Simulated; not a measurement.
An input:

```yaml
crystal:
  lattice:
    - [0.0, 3.5381217561, 3.5381217561]
    - [3.5381217561, 0.0, 3.5381217561]
    - [3.5381217561, 3.5381217561, 0.0]
  atoms:
    - { symbol: Cd, position: [0.125, 0.125, 0.125] }
    - { symbol: Cd, position: [0.875, 0.875, 0.875] }
hamiltonian:
  xc: blyp
  pseudopotentials:
    kind: paw
    paw:
      Cd: "pseudopotentials/Cd.paw"
basis:
  ecutwfc: 420
  fft_grid_basis: typed
kpoints:
  mp_grid: { grid: [13, 13, 13], shift: [0, 0, 0] }
magnetization:
  spin_polarized: false
scf:
  occupations: { method: fermi_dirac, width: 0.1 }
```

and its output:

```
Engine: dft, x86_64-unknown-linux-gnu
Pseudopotentials: kind: paw
Pseudopotential: Cd, paw, valence charge 20, recommended cutoff 420 eV (normal) 
Functional definition: BLYP
  parameter beta = 0.0042
  parameter a = 0.04918
  parameter b = 0.132
  parameter c = 0.2533
  parameter d = 0.349
  exchange = b88_x(beta = beta)
  correlation = lyp_c(a = a, b = b, c = c, d = d)
Crystal: 2 atoms, lattice volume = 88.583 Å³
Basis set: ecut = 420 eV, 1759 PW (Γ), exchange–correlation on 72×72×72 points (8 copies of the dense FFT grid, shifted against one another)
Bands: 24, of which v1, the nominal top of the filled ones, is band 20 counted from 1 (19 counted from 0)
Symmetry: 48 space group operations
Space group: Fd-3m (ITA 227), of the structure as read, at distance tolerance 4.5e-5 Å
k-points: 84 of 2197
Non-local potential: Cd, projectors of the file, l = 0: 3, l = 1: 2, l = 2: 2, l = 3: 1
PAW form: soft (Blöchl's): semilocal exchange-correlation on the pseudo side does not see the compensation charge
PAW frozen core: Cd, regenerated for the run's functional, and the local potential with it (the file was generated under x = pbe(κ = 0.804, μ = 0.2195149727645171), c = pbe(β = 0.06672455060314922))
PAW one-centre angular grid: Cd, 590 points (default); XC on 64 Gauss nodes
Initial density: superposition of atomic densities (neutral atoms: chi_scale 0, normalization atom), corrected by the library's trained network
Initial wavefunctions: pseudopotential atomic-orbital guess
Functional: x = b88, c = lyp
SCF iter   1: F=—  HF=-16540.071649 eV  |F-HF|=—  |Δ(HF+E_count)|=         —  Δρ=3.29e-3  dr2=5.96e-3  ethr=1.77e-3  ⟨swp⟩=5.3  Hψ=8090  notcnv=0
SCF iter   2: F=—  HF=-16540.074209 eV  |F-HF|=—  |Δ(HF+E_count)|=   2.56e-3  Δρ=3.41e-3  dr2=7.95e-3  ethr=1.49e-5  ⟨swp⟩=2.0  Hψ=4367  notcnv=0
SCF iter   3: F=—  HF=-16540.071335 eV  |F-HF|=—  |Δ(HF+E_count)|=   2.87e-3  Δρ=7.34e-4  dr2=3.58e-4  ethr=1.49e-5  ⟨swp⟩=2.0  Hψ=3521  notcnv=0
SCF iter   4: F=—  HF=-16540.071284 eV  |F-HF|=—  |Δ(HF+E_count)|=   5.09e-5  Δρ=9.45e-5  dr2=7.99e-6  ethr=8.94e-7  ⟨swp⟩=2.0  Hψ=3023  notcnv=0
SCF iter   5: F=—  HF=-16540.071280 eV  |F-HF|=—  |Δ(HF+E_count)|=   4.06e-6  Δρ=7.39e-6  dr2=1.03e-7  ethr=2.00e-8  ⟨swp⟩=2.0  Hψ=3014  notcnv=0
SCF iter   6: F=-16540.071280 eV  HF=-16540.071280 eV  |F-HF|=1.07e-9  |Δ(HF+E_count)|=   7.29e-8  Δρ=1.09e-6  dr2=6.47e-10  ethr=2.50e-10  ⟨swp⟩=2.4  Hψ=4068  notcnv=0
SCF 1 converged in 6 iterations: F = -16540.071280 eV  dr2 = 6.47e-10
SCF converged after 6 iterations
Free energy (F): -16540.071280 eV
Harris-Foulkes:  -16540.071280 eV  (|F-HF|=1.07e-9)
Internal energy: -16540.030614 eV  (E = F + TS)
E sigma→0 (E₀):  -16540.050947 eV
Entropy (-TS):   -0.040666 eV (-20.333 meV/atom)
Fermi energy:    5.745259 eV
--- Per-component energies (eV) ---
  E_band       = -1134.396119
  E_kinetic    = 1010.185031
  E_local      = -8653.651528  (includes V_loc(G=0)·N_el)
  E_nonlocal   = 57.609703
  E_hartree    = 3979.049087
  E_xc         = -348.956829
  E_vxc        = -435.720346  (∫ρ·V_xc dr)
  E_paw        = -8199.728812  (= ΣΔE_a)
  E_vpaw       = -1070.917206  (= ΣTr[D̂ρ^β])
  E_aug_tail   = 0.000026  (compensation charges beyond the density's cutoff)
  E_ewald      = -4384.698292
  E_core_change = 0.160998  (= ΣΔE_core)
  E_smearing   = -0.040666  (= −TS)
  E_closure    = -0.000000  (closes the sum)
  Σ components = -16540.071280   (vs F -16540.071280, Δ=0.00e0)
```

Launched by

```sh
dft run input.yaml --threads 2 --pin off --max-ram 5120MiB --backend cpu --events-out ev --progress --plain --runs-dir out
```

On 2 threads of Intel(R) Xeon(R) Platinum 8488C (Sapphire Rapids) (shared host) this took about 1.9 s of wall time and 3.5 s of CPU time.
